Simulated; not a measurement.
input.yaml

```yaml
crystal:
  lattice:
    - [0.0, 1.9965081598, 1.9965081598]
    - [1.9965081598, 0.0, 1.9965081598]
    - [1.9965081598, 1.9965081598, 0.0]
  atoms:
    - { symbol: Pt, position: [0.0, 0.0, 0.0] }
hamiltonian:
  xc: r2scan
  pseudopotentials:
    kind: paw
    paw:
      Pt: "pseudopotentials/Pt.paw"
basis:
  ecutwfc: 500
  fft_grid_basis: typed
kpoints:
  mp_grid: { grid: [22, 22, 22], shift: [0, 0, 0] }
magnetization:
  spin_polarized: false
scf:
  occupations: { method: fermi_dirac, width: 0.1 }
output:
  stress: true
```

Terminal output

```
Engine: dft, x86_64-unknown-linux-gnu
Pseudopotentials: kind: paw
Pseudopotential: Pt, paw, valence charge 18, recommended cutoff 500 eV (meta_gga) 
Functional definition: r2SCAN
  parameter k0 = 0.174
  parameter k1 = 0.065
  parameter a1 = 4.9479
  exchange = r2scan_x(k0 = k0, k1 = k1, a1 = a1)
  correlation = r2scan_c
Crystal: 1 atoms, lattice volume = 15.916 Å³
Basis set: ecut = 500 eV, 411 PW (Γ), exchange–correlation on 96×96×96 points (64 copies of the dense FFT grid, shifted against one another)
Bands: 13, of which v1, the nominal top of the filled ones, is band 9 counted from 1 (8 counted from 0)
Symmetry: 48 space group operations
Space group: Fm-3m (ITA 225), of the structure as read, at distance tolerance 2.5e-5 Å
k-points: 328 of 10648
Non-local potential: Pt, projectors of the file, l = 0: 3, l = 1: 2, l = 2: 2, l = 3: 1
PAW form: soft (Blöchl's): semilocal exchange-correlation on the pseudo side does not see the compensation charge
PAW frozen core: Pt, regenerated for the run's functional (the file was generated under x = pbe(κ = 0.804, μ = 0.2195149727645171), c = pbe(β = 0.06672455060314922))
PAW one-centre angular grid: Pt, 590 points (default); XC on 160 Gauss nodes
Initial density: superposition of atomic densities (neutral atoms: chi_scale 0, normalization atom), corrected by the library's trained network
Initial wavefunctions: pseudopotential atomic-orbital guess
Functional: x = r2scan, c = r2scan; τ floored in thin density (d = 2e-4 eV/Å³)
SCF iter   1: F=—  HF=-12536.793985 eV  |F-HF|=—  |Δ(HF+E_count)|=         —  Δρ=1.39e-2  dr2=2.45e-2  dr2_τ=9.67e-3  ethr=1.77e-3  ⟨swp⟩=5.0  Hψ=23139  notcnv=0
SCF iter   2: F=—  HF=-12536.797343 eV  |F-HF|=—  |Δ(HF+E_count)|=   3.36e-3  Δρ=6.32e-3  dr2=4.08e-3  dr2_τ=7.18e-4  ethr=1.36e-4  ⟨swp⟩=1.9  Hψ=7457  notcnv=0
SCF iter   3: F=—  HF=-12536.797865 eV  |F-HF|=—  |Δ(HF+E_count)|=   5.23e-4  Δρ=1.35e-3  dr2=1.78e-4  dr2_τ=9.51e-6  ethr=2.26e-5  ⟨swp⟩=2.1  Hψ=5628  notcnv=0
SCF iter   4: F=—  HF=-12536.797927 eV  |F-HF|=—  |Δ(HF+E_count)|=   6.19e-5  Δρ=2.66e-4  dr2=9.56e-6  dr2_τ=9.76e-7  ethr=9.88e-7  ⟨swp⟩=2.0  Hψ=5905  notcnv=0
SCF iter   5: F=—  HF=-12536.797929 eV  |F-HF|=—  |Δ(HF+E_count)|=   2.12e-6  Δρ=5.41e-5  dr2=2.97e-7  dr2_τ=2.54e-8  ethr=5.31e-8  ⟨swp⟩=2.8  Hψ=7343  notcnv=0
SCF iter   6: F=-12536.797929 eV  HF=-12536.797929 eV  |F-HF|=2.06e-10  |Δ(HF+E_count)|=   6.38e-8  Δρ=2.37e-5  dr2=5.29e-8  dr2_τ=3.82e-9  ethr=5.56e-10  ⟨swp⟩=4.0  Hψ=14219  notcnv=0
SCF 1 converged in 6 iterations: F = -12536.797929 eV  dr2 = 5.29e-8
SCF converged after 6 iterations
Free energy (F): -12536.797929 eV
Harris-Foulkes:  -12536.797929 eV  (|F-HF|=2.06e-10)
Internal energy: -12536.743436 eV  (E = F + TS)
E sigma→0 (E₀):  -12536.770683 eV
Entropy (-TS):   -0.054493 eV (-54.493 meV/atom)
Fermi energy:    21.510237 eV
--- Per-component energies (eV) ---
  E_band       = -171.604861
  E_kinetic    = 636.503426
  E_local      = -1537.013237  (includes V_loc(G=0)·N_el)
  E_nonlocal   = 202.115938
  E_hartree    = 569.743185
  E_xc         = -249.579974
  E_vxc        = -336.748279  (∫ρ·V_xc dr)
  E_paw        = -9479.779239  (= ΣΔE_a)
  E_vpaw       = -297.490950  (= ΣTr[D̂ρ^β])
  E_aug_tail   = 0.000142  (compensation charges beyond the density's cutoff)
  E_vtau       = 21.532844  (kinetic-family band-sum trace: ∫τ·v_τ [+ j·A + Jᵃ·Aᵃ] dr)
  E_ewald      = -2678.502182
  E_core_change = -0.231494  (= ΣΔE_core)
  E_smearing   = -0.054493  (= −TS)
  E_closure    = 0.000000  (closes the sum)
  Σ components = -12536.797929   (vs F -12536.797929, Δ=0.00e0)
--- Stress (GPa, compression-positive) ---
       -9.408599      -0.000000      -0.000000
        0.000000      -9.408599       0.000000
        0.000000       0.000000      -9.408599
  P = ⅓ Tr σ = -9.4086 GPa (-94.086 kbar)
```

The r2SCAN equation of state behind this needed 14 s of wall time on one thread (processor not recorded). The program was a development build.
